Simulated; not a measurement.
# InTe: the cost of one run

Computed with an electronic-structure code (DFT PBE, scalar-relativistic, plane waves, PAW, unless a step names another level, unless a step's input says otherwise).

2 further runs of the same task are left out: 1 that didn't finish, 1 set aside as unsound or not needed.

### 1 The structure to begin with

It takes space group F-43m (No. 216, cubic). The conventional cell has a = 7.063 Å, b = 7.063 Å, c = 7.063 Å, α = 90.00°, β = 90.00°, γ = 90.00°. Around In (site symmetry -43m) lie 4 Te at 3.06 Å. Te (site symmetry -43m) has 4 In at 3.06 Å as nearest neighbours.

Coordinates:

```cif
data_structure
_symmetry_space_group_name_H-M 'P 1'
_symmetry_Int_Tables_number 1
_cell_length_a 4.9946
_cell_length_b 4.9946
_cell_length_c 4.9946
_cell_angle_alpha 60.000
_cell_angle_beta 60.000
_cell_angle_gamma 60.000
_cell_volume 88.10
loop_
_atom_site_label
_atom_site_type_symbol
_atom_site_fract_x
_atom_site_fract_y
_atom_site_fract_z
_atom_site_occupancy
In1 In 0.75000 0.75000 0.75000 1
Te1 Te 0.00000 0.00000 0.00000 1
```

The cell was relaxed beforehand at this level, from a generated guess; it needn't be the stable form of this composition. At a tolerance of 0.05 Å it has space group F-43m (No. 216); it has 44.05 Å³/atom, an uncorrected energy of -0.14 eV/atom over the elements.

### 2 Static run: bands, density of states and charges

File input.yaml:

```yaml
crystal:
  lattice:
    - [0.0, 3.5316875417, 3.5316875417]
    - [3.5316875417, 0.0, 3.5316875417]
    - [3.5316875417, 3.5316875417, 0.0]
  atoms:
    - { symbol: In, position: [0.75, 0.75, 0.75] }
    - { symbol: Te, position: [0.0, 0.0, 0.0] }
basis:
  ecutwfc: 420
kpoints:
  mp_grid: { grid: [14, 14, 14] }
  band_path:
    path:
      - [[0.0, 0.0, 0.0], [-0.5, -0.5, 0.0], [-0.375, -0.375, 0.25]]
      - [[-0.375, 0.0, 0.375], [0.0, 0.0, 0.0], [0.0, 0.0, 0.5], [-0.5, -0.25, 0.25], [-0.5, -0.5, 0.0]]
    npoints: 14
hamiltonian:
  xc: pbe
scf:
  occupations: { method: gaussian, width: 0.1 }
  n_extra_bands: 6
output:
  forces: true
  stress: true
  eigenvalues: true
  populations: true
  dos: { projected: true, de: 0.02, nscf_kmesh: { grid: [17, 17, 17] } }
  bader: true
  write_density: true
  write_potential: true
  elf: true
  volumetric_format: npy
```

On the command line:

```sh
$ dft run input.yaml --threads 1 --pin off --max-ram 2048MiB --backend cpu --events-out ev --progress --plain --runs-dir out
```

Q: Estimate wall time and peak memory on 1 thread of Arm Neoverse V1, shared host.

About 69 s, with a peak of 0.49 GiB.
